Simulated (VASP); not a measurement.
# MgSe2 (P6_3/mmc) in VASP: further runs, part 2 of 2

VASP 6.6.1. Earlier steps stand in the parts before.

### Step 4. Relaxation of cell and atoms, PBE

This run uses another cell than the first one, of 23.36 Å³/atom, 0.935 times its volume.

Input file INCAR:

```
SYSTEM = MgSe2
PREC = Normal
ENCUT = 520
EDIFF = 1E-4
ISMEAR = 0
SIGMA = 0.15
LREAL = .False.
LASPH = .True.
NELM = 60
ALGO = Fast
ISIF = 3
LWAVE = .False.
LCHARG = .False.
GGA = PE
IBRION = 2
NSW = 24
EDIFFG = -0.08
```

Input file KPOINTS:

```
regular mesh
0
Gamma
  3 3 4
  0 0 0
```

Input file POSCAR:

```
MgSe2
1.0
    5.3200000000      0.0000000000      0.0000000000
    0.0000000000      6.4900000000      0.0000000000
    0.0000000000      0.0000000000      4.0600000000
Mg Se
2 4
Direct
    0.5000000000      0.5000000000      0.5000000000
    0.0000000000      0.0000000000      0.0000000000
    0.3200000000      0.8900000000      0.5000000000
    0.6800000000      0.1100000000      0.5000000000
    0.8200000000      0.6100000000      0.0000000000
    0.1800000000      0.3900000000      0.0000000000
```

Potentials or basis: VASP PAW PBE potentials, release 64 (Mg, Se).

On the command line:

```console
cat potpaw_PBE.64/Mg/POTCAR potpaw_PBE.64/Se/POTCAR > POTCAR
mpirun -np 1 vasp_std > vasp.out
```

OUTCAR:

```text
SYSTEM = MgSe2
   PREC = Normal
   ENCUT = 520
   EDIFF = 1E-4
   ISMEAR = 0
   LREAL = .False.
   LASPH = .True.
   NELM = 60
   ISIF = 3
   GGA = PE
   IBRION = 2
   NSW = 24
   EDIFFG = -0.08

 ion  position               nearest neighbor table
   1  0.500  0.500  0.500-   3 2.71   4 2.71   5 2.74   6 2.74   5 2.74   6 2.74
   2  0.000  0.000  0.000-   5 2.71   6 2.71   3 2.74   4 2.74   3 2.74   4 2.74
   3  0.320  0.890  0.500-   4 2.39   1 2.71   2 2.74   2 2.74
   4  0.680  0.110  0.500-   3 2.39   1 2.71   2 2.74   2 2.74
   5  0.820  0.610  0.000-   6 2.39   2 2.71   1 2.74   1 2.74
   6  0.180  0.390  0.000-   5 2.39   2 2.71   1 2.74   1 2.74

  LATTYP: Found a simple orthorhombic cell.
 ALAT       =     4.0600000000
 B/A-ratio  =     1.3103448276
 C/A-ratio  =     1.5985221675

  Lattice vectors:

 A1 = (   0.0000000000,   0.0000000000,   4.0600000000)
 A2 = (   5.3200000000,   0.0000000000,   0.0000000000)
 A3 = (   0.0000000000,   6.4900000000,   0.0000000000)

Analysis of symmetry for initial positions (statically):
=====================================================================
 Subroutine PRICEL returns:
 Original cell was already a primitive cell.

 Routine SETGRP: Setting up the symmetry group for a
 simple orthorhombic supercell.

 Subroutine GETGRP returns: Found  8 space group operations
 (whereof  4 operations were pure point group operations)
 out of a pool of  8 trial point group operations.

The static configuration has the point symmetry C_2h.
 The point group associated with its full space group is D_2h.

Analysis of symmetry for dynamics (positions and initial velocities):
=====================================================================
 Subroutine PRICEL returns:
 Original cell was already a primitive cell.

 Routine SETGRP: Setting up the symmetry group for a
 simple orthorhombic supercell.

 Subroutine GETGRP returns: Found  8 space group operations
 (whereof  4 operations were pure point group operations)
 out of a pool of  8 trial point group operations.

[... 107 lines left out ...]
   NELECT =      28.0000    total number of electrons
   NUPDOWN=      -1.0000    fix difference up-down
   EMIN   =  10.00;   EMAX   =-10.00  energy-range for DOS
   EFERMI =   0.00;   METHOD = LEGACY
   ISMEAR =     0;   SIGMA  =   0.15  broadening in eV -4-tet -1-fermi 0-gaus
   EFERMI_NEDOS =   21; number of points for ismear=-14 and -15
   IALGO  =     68    algorithm
   IMIX   =      4    mixing-type and parameters
     AMIX     =   0.40;   BMIX     =  1.00
     AMIX_MAG =   1.60;   BMIX_MAG =  1.00
  volume/ion in A,a.u.               =      23.36       157.66
  Fermi-wavevector in a.u.,A,eV,Ry     =   0.956974  1.808418 12.460200  0.915799
  Thomas-Fermi vector in A             =   2.085950
   LORBIT       =      0    0 simple, 1 ext, 2 COOP (PROOUT), +10 PAW based schemes
   GGA     = PE    functional components
   LHFCALC =     F    Hartree Fock is set to
   AEXX    =    0.0000 exact exchange contribution
   IVDW    =     0    specifies the selected vdW correction
   LEPSILON=     F    determine dielectric tensor
   LRPA    =     F    only Hartree local field effects (RPA)
 conjugate gradient relaxation of ions
 non-spin polarized calculation
 RMM-DIIS sequential band-by-band and
 Gauss-broadening in eV      SIGMA  =   0.15
  energy-cutoff  :      520.00
  volume of cell :      140.18
 maximum number of plane-waves:      3787
   NGX = 19   NGY = 25   NGZ = 15

--------------------------------------- Ionic step        1  -------------------------------------------

 number of electron      28.0000009 magnetization

 Free energy of the ion-electron system (eV)
  ---------------------------------------------------
  ext. energy  EPLUGINS =         0.00000000
  ---------------------------------------------------
  free energy    TOTEN  =       -21.79511544 eV

  energy without entropy =      -21.79511529  energy(sigma->0) =      -21.79511537

------------------------ aborting loop because EDIFF is reached ----------------------------------------

  FORCE on cell =-STRESS in cart. coord.  units (eV):
  Direction    XX          YY          ZZ          XY          YZ          ZX
  --------------------------------------------------------------------------------------
  -------------------------------------------------------------------------------------
  Total        0.0633914      0.8642454      1.1786834      0.0000000      0.0000000      0.0000000
  in kB        0.7245342      9.8779154     13.4717921      0.0000000      0.0000000      0.0000000
  external PRESSURE =       8.0247472 kB  Pullay stress =       0.0000000 kB
[... 147 lines left out ...]
--------------------------------------- Ionic step        5  -------------------------------------------

 number of electron      27.9999994 magnetization

 Free energy of the ion-electron system (eV)
  ---------------------------------------------------
  ext. energy  EPLUGINS =         0.00000000
  ---------------------------------------------------
  free energy    TOTEN  =       -21.81400078 eV

  energy without entropy =      -21.81400071  energy(sigma->0) =      -21.81400074

 E-fermi :   3.2190     XC(G=0):  -8.9910

 val. band max:        2.7013496841   @ k =   0.0000   0.3333   0.0000
 cond. band min:       3.7340604675   @ k =   0.3333   0.0000   0.0000
 fundamental gap:      1.0327107834
 Fermi energy:         3.2190211603

 k-point     1 :       0.0000    0.0000    0.0000
  band No.  band energies     occupation
      1     -11.5117      2.00000
      2     -10.7126      2.00000
      3      -8.5330      2.00000
      4      -8.3311      2.00000
      5      -2.0534      2.00000
      6      -1.5517      2.00000
[... 274 lines left out ...]
  FREE ENERGIE OF THE ION-ELECTRON SYSTEM (eV)
  ---------------------------------------------------
  free  energy   TOTEN  =       -21.8140007795 eV

  energy  without entropy=      -21.8140007077  energy(sigma->0) =      -21.81400074

 reached required accuracy - stopping structural energy minimisation
```

OSZICAR:

```text
N       E                     dE             d eps       ncg     rms          rms(c)
DAV:   1     0.146955093638E+03    0.14696E+03   -0.11281E+04   432   0.128E+03
DAV:   2    -0.963562279618E+01   -0.15659E+03   -0.15352E+03   598   0.192E+02
DAV:   3    -0.220647565870E+02   -0.12429E+02   -0.12401E+02   526   0.633E+01
DAV:   4    -0.222176509532E+02   -0.15289E+00   -0.15280E+00   562   0.783E+00
[... 27 lines left out ...]
       N       E                     dE             d eps       ncg     rms          rms(c)
DAV:   1    -0.218201890381E+02   -0.12771E-01   -0.61985E-01   434   0.422E+00    0.432E-01
RMM:   2    -0.218161720846E+02    0.40170E-02   -0.15079E-02   432   0.772E-01    0.209E-01
RMM:   3    -0.218140575269E+02    0.21146E-02   -0.49575E-03   432   0.398E-01    0.657E-02
RMM:   4    -0.218140007795E+02    0.56747E-04   -0.92694E-04   432   0.189E-01
   5 F= -.21814001E+02 E0= -.21814001E+02  d E =-.657999E-02
```

CONTCAR:

```text
MgSe2
   1.00000000000000
     5.2821662247985435    0.0000000000000000    0.0000000000000000
     0.0000000000000000    6.5474849030616609    0.0000000000000000
     0.0000000000000000    0.0000000000000000    4.1354157942343672
  Mg              Se
     2     4
Direct
     0.5000000000000000    0.5000000000000000    0.5000000000000000
     0.0000000000000000    0.0000000000000000    0.0000000000000000
     0.3173802933998592    0.8902491984329355    0.5000000000000000
     0.6826197066001408    0.1097508015670646    0.5000000000000000
     0.8173802933998592    0.6097508015670645    1.0000000000000000
     0.1826197066001408    0.3902491984329354    0.0000000000000000

  0.00000000E+00  0.00000000E+00  0.00000000E+00
  0.00000000E+00  0.00000000E+00  0.00000000E+00
  0.00000000E+00  0.00000000E+00  0.00000000E+00
  0.00000000E+00  0.00000000E+00  0.00000000E+00
  0.00000000E+00  0.00000000E+00  0.00000000E+00
  0.00000000E+00  0.00000000E+00  0.00000000E+00
```

Wall time 24 s (1 thread of Intel Xeon 6975P-C (Granite Rapids), shared host); peak memory 0.18 GiB.

What came out:

* Free energy: -21.8140 eV
* Relaxed volume: 23.84 Å³/atom
* Relaxed cell: a = 5.282 Å, b = 6.547 Å, c = 4.135 Å, α = 90.00°, β = 90.00°, γ = 90.00°
* Space group after relaxing (to 0.05 Å): Pnnm (No. 58)
* Energy gained by relaxing: 3.1 meV/atom
* Ionic steps: 5
* Pressure after relaxing: -0.3 GPa
* Largest force after relaxing: 0.069 eV/Å
* Band gap on the k mesh: 1.03 eV, indirect (least direct gap 1.23 eV)

Forces in eV/Å, atoms in the order of the input:
```
Mg   0.000  0.000  0.000
Mg   0.000  0.000  0.000
Se  -0.049  0.049  0.000
Se   0.049 -0.049  0.000
Se  -0.049 -0.049  0.000
Se   0.049  0.049  0.000
```

Step by step:
```tsv
step	energy change (eV)	largest force (eV/Å)	pressure (GPa)	volume (Å³)
1	0.0000	0.1713	0.80	140.18
2	-0.0122	0.0747	-0.15	142.56
3	-0.0112	0.1225	-0.64	143.69
4	-0.0123	0.0889	-0.42	143.01
5	-0.0189	0.0690	-0.29	143.02
```

Final structure:
```
Mg Se
1.0
     5.28217    0.00000    0.00000
     0.00000    6.54748    0.00000
     0.00000    0.00000    4.13542
Mg Se
2 4
Direct
  0.50000 0.50000 0.50000
  0.00000 0.00000 0.00000
  0.31738 0.89025 0.50000
  0.68262 0.10975 0.50000
  0.81738 0.60975 0.00000
  0.18262 0.39025 0.00000
```

Caveat: an odd mesh through Γ misses points on the zone boundary, where band edges often lie; the relaxation stopped at a loose force limit of 0.08 eV/Å, so its end isn't a converged minimum.

### Step 5. Relaxation of cell and atoms, PBE

This run uses another cell than the first one, of 29.13 Å³/atom, 1.166 times its volume.

INCAR is that of step 4.

Input file KPOINTS:

```
regular mesh
0
Gamma
  3 3 3
  0 0 0
```

Input file POSCAR:

```
MgSe2
1.0
    5.5912296900      0.0000000000      0.0000000000
    0.0000000000      5.5912296900      0.0000000000
    0.0000000000      0.0000000000      5.5912296900
Mg Se
2 4
Direct
    0.0000000000      0.0000000000      0.0000000000
    0.5000000000      0.5000000000      0.5000000000
    0.7500000000      0.7500000000      0.7500000000
    0.2500000000      0.2500000000      0.7500000000
    0.2500000000      0.7500000000      0.2500000000
    0.7500000000      0.2500000000      0.2500000000
```

Potentials or basis: VASP PAW PBE potentials, release 64 (Mg, Se).

On the command line:

```console
cat potpaw_PBE.64/Mg/POTCAR potpaw_PBE.64/Se/POTCAR > POTCAR
mpirun -np 1 vasp_std > vasp.out
```

OUTCAR:

```text
SYSTEM = MgSe2
   PREC = Normal
   ENCUT = 520
   EDIFF = 1E-4
   ISMEAR = 0
   LREAL = .False.
   LASPH = .True.
   NELM = 60
   ISIF = 3
   GGA = PE
   IBRION = 2
   NSW = 24
   EDIFFG = -0.08

 ion  position               nearest neighbor table
   1  0.000  0.000  0.000-   3 2.42   4 2.42   5 2.42   6 2.42
   2  0.500  0.500  0.500-   3 2.42   4 2.42   5 2.42   6 2.42
   3  0.750  0.750  0.750-   1 2.42   2 2.42
   4  0.250  0.250  0.750-   1 2.42   2 2.42
   5  0.250  0.750  0.250-   1 2.42   2 2.42
   6  0.750  0.250  0.250-   1 2.42   2 2.42

  LATTYP: Found a simple cubic cell.
 ALAT       =     5.5912296900

  Lattice vectors:

 A1 = (   5.5912296900,   0.0000000000,   0.0000000000)
 A2 = (   0.0000000000,   5.5912296900,   0.0000000000)
 A3 = (   0.0000000000,   0.0000000000,   5.5912296900)

Analysis of symmetry for initial positions (statically):
=====================================================================
 Subroutine PRICEL returns:
 Original cell was already a primitive cell.

 Routine SETGRP: Setting up the symmetry group for a
 simple cubic supercell.

 Subroutine GETGRP returns: Found 48 space group operations
 (whereof 24 operations were pure point group operations)
 out of a pool of 48 trial point group operations.

The static configuration has the point symmetry T_d .
 The point group associated with its full space group is O_h .

Analysis of symmetry for dynamics (positions and initial velocities):
=====================================================================
 Subroutine PRICEL returns:
 Original cell was already a primitive cell.

[... 264 lines left out ...]
      1.39781      4.19342      1.39781         0.000000     -0.000000      0.000000
      4.19342      1.39781      1.39781        -0.000000     -0.000000      0.000000
 -----------------------------------------------------------------------------------
    total drift:                               -0.000000      0.000000     -0.000000

  FREE ENERGIE OF THE ION-ELECTRON SYSTEM (eV)
  ---------------------------------------------------
  free  energy   TOTEN  =       -17.0270785329 eV

  energy  without entropy=      -16.9472094624  energy(sigma->0) =      -16.98714400

--------------------------------------- Ionic step        2  -------------------------------------------

 number of electron      27.9999980 magnetization

 Free energy of the ion-electron system (eV)
  ---------------------------------------------------
  ext. energy  EPLUGINS =         0.00000000
  ---------------------------------------------------
  free energy    TOTEN  =       -17.15130046 eV

  energy without entropy =      -17.05117821  energy(sigma->0) =      -17.10123933

 E-fermi :  -0.0259     XC(G=0):  -7.8401

 val. band max:       -0.0625527105   @ k =   0.3333   0.3333   0.0000
 cond. band min:       0.0577078093   @ k =   0.3333   0.0000   0.0000
 fundamental gap:      0.1202605198
 Fermi energy:        -0.0258884398

 k-point     1 :       0.0000    0.0000    0.0000
  band No.  band energies     occupation
      1     -12.0897      2.00000
      2     -11.3141      2.00000
      3     -11.3141      2.00000
      4     -11.3141      2.00000
      5      -4.0186      2.00000
      6      -1.9971      2.00000
[... 61 lines left out ...]
      5      -3.9041      2.00000
      6      -2.5015      2.00000
[... 10 lines left out ...]
     17       4.2092      0.00000
     18       6.1555      0.00000

------------------------ aborting loop because EDIFF is reached ----------------------------------------

  FORCE on cell =-STRESS in cart. coord.  units (eV):
  Direction    XX          YY          ZZ          XY          YZ          ZX
  --------------------------------------------------------------------------------------
  -------------------------------------------------------------------------------------
  Total        0.4439849      0.4439849      0.4439849     -0.0000000      0.0000000      0.0000000
  in kB        3.7689242      3.7689242      3.7689242     -0.0000000      0.0000000      0.0000000
  external PRESSURE =       3.7689242 kB  Pullay stress =       0.0000000 kB

 VOLUME and BASIS-vectors are now :
 -----------------------------------------------------------------------------
  energy-cutoff  :      520.00
  volume of cell :      188.74
      direct lattice vectors                 reciprocal lattice vectors
     5.736149468 -0.000000000 -0.000000000     0.174332975  0.000000000 -0.000000000
    -0.000000000  5.736149468  0.000000000     0.000000000  0.174332975 -0.000000000
     0.000000000  0.000000000  5.736149468     0.000000000 -0.000000000  0.174332975

 POSITION                                       TOTAL-FORCE (eV/Angst)
 -----------------------------------------------------------------------------------
      0.00000      0.00000      5.73615        -0.000000      0.000000      0.000000
      2.86807      2.86807      2.86807        -0.000000      0.000000      0.000000
      4.30211      4.30211      4.30211        -0.000000      0.000000      0.000000
      1.43404      1.43404      4.30211         0.000000      0.000000     -0.000000
      1.43404      4.30211      1.43404         0.000000      0.000000     -0.000000
      4.30211      1.43404      1.43404        -0.000000     -0.000000     -0.000000
 -----------------------------------------------------------------------------------
    total drift:                               -0.000000      0.000000     -0.000000

  FREE ENERGIE OF THE ION-ELECTRON SYSTEM (eV)
  ---------------------------------------------------
  free  energy   TOTEN  =       -17.1513004585 eV

  energy  without entropy=      -17.0511782088  energy(sigma->0) =      -17.10123933

 reached required accuracy - stopping structural energy minimisation
```

OSZICAR:

```text
N       E                     dE             d eps       ncg     rms          rms(c)
DAV:   1     0.146142186043E+03    0.14614E+03   -0.10857E+04   144   0.125E+03
DAV:   2    -0.512056998898E+01   -0.15126E+03   -0.14977E+03   210   0.195E+02
DAV:   3    -0.170923803121E+02   -0.11972E+02   -0.11920E+02   156   0.611E+01
[... 17 lines left out ...]
RMM:   7    -0.171641824985E+02   -0.11318E-01   -0.10325E-01   236   0.144E+00    0.223E+00
RMM:   8    -0.171557066933E+02    0.84758E-02   -0.11896E-02   196   0.578E-01    0.131E+00
RMM:   9    -0.171517696703E+02    0.39370E-02   -0.95941E-03   181   0.421E-01    0.530E-01
RMM:  10    -0.171512143645E+02    0.55531E-03   -0.20843E-03   144   0.221E-01    0.119E-01
RMM:  11    -0.171513004585E+02   -0.86094E-04   -0.17325E-04    79   0.819E-02
   2 F= -.17151300E+02 E0= -.17101239E+02  d E =-.124222E+00
```

Wall time 11 s (1 thread of Intel Xeon 6975P-C (Granite Rapids), shared host); peak memory 0.18 GiB.

Results:

```
Free energy                            : -17.1513 eV
Relaxed volume                         : 31.46 Å³/atom
Relaxed cell                           : a = 5.736 Å, b = 5.736 Å, c = 5.736 Å, α = 90.00°, β = 90.00°, γ = 90.00°
Space group after relaxing (to 0.05 Å) : Pn-3m (No. 224)
Energy gained by relaxing              : 20.7 meV/atom
Ionic steps                            : 2
Pressure after relaxing                : 0.4 GPa
Band gap on the k mesh                 : none (metal or under the smearing width)
```

Step by step:
```
step  energy change (eV)  largest force (eV/Å)  pressure (GPa)  volume (Å³)
   1              0.0000                0.0000            2.95       174.79
   2             -0.1242                0.0000            0.38       188.74
```

Final structure:
```
Mg Se
1.0
     5.73615    0.00000    0.00000
     0.00000    5.73615    0.00000
     0.00000    0.00000    5.73615
Mg Se
2 4
Cartesian
  0.0000 0.0000 5.7361
  2.8681 2.8681 2.8681
  4.3021 4.3021 4.3021
  1.4340 1.4340 4.3021
  1.4340 4.3021 1.4340
  4.3021 1.4340 1.4340
```

Levels at points of the mesh, in eV from the Fermi level:
| k point | band 11 | band 12 | band 13 | band 14 | band 15 | band 16 |
| --- | --- | --- | --- | --- | --- | --- |
| (0.00, 0.00, 0.00) | -0.26 | -0.26 | -0.26 | 0.33 | 0.33 | 0.33 |

Caveat: the k mesh is coarse (spacing up to 0.37 Å⁻¹), so the values aren't converged; the relaxation stopped at a loose force limit of 0.08 eV/Å, so its end isn't a converged minimum.

### Step 6. Summary

```tsv
k mesh	mesh quality	gap on the mesh (eV)	pressure (GPa)	relaxed volume (Å³/atom)
4 × 4 × 3	coarse	none	0.2	23.25
3 × 3 × 4	coarse	none	0.0	31.54
3 × 3 × 4	not flagged	1.03	-0.3	23.84
3 × 3 × 3	coarse	none	0.4	31.46
```

Alike in all rows: task relaxation of cell and atoms; level PBE; potentials or basis VASP PAW PBE potentials, release 64 (Mg, Se); no spin polarisation; cell relaxed; cutoff (eV) 520; smearing gaussian 0.15 eV.

Caveats: some runs use coarse meshes; the relaxation stopped at a loose force limit of 0.08 eV/Å, so its end isn't a converged minimum; the volume moved by over 15 % at a fixed basis, so the end points are rough (some runs); an odd mesh through Γ misses points on the zone boundary, where band edges often lie (some runs).

Total energies depend on the potentials used, so only differences within one code and one set of settings carry meaning.
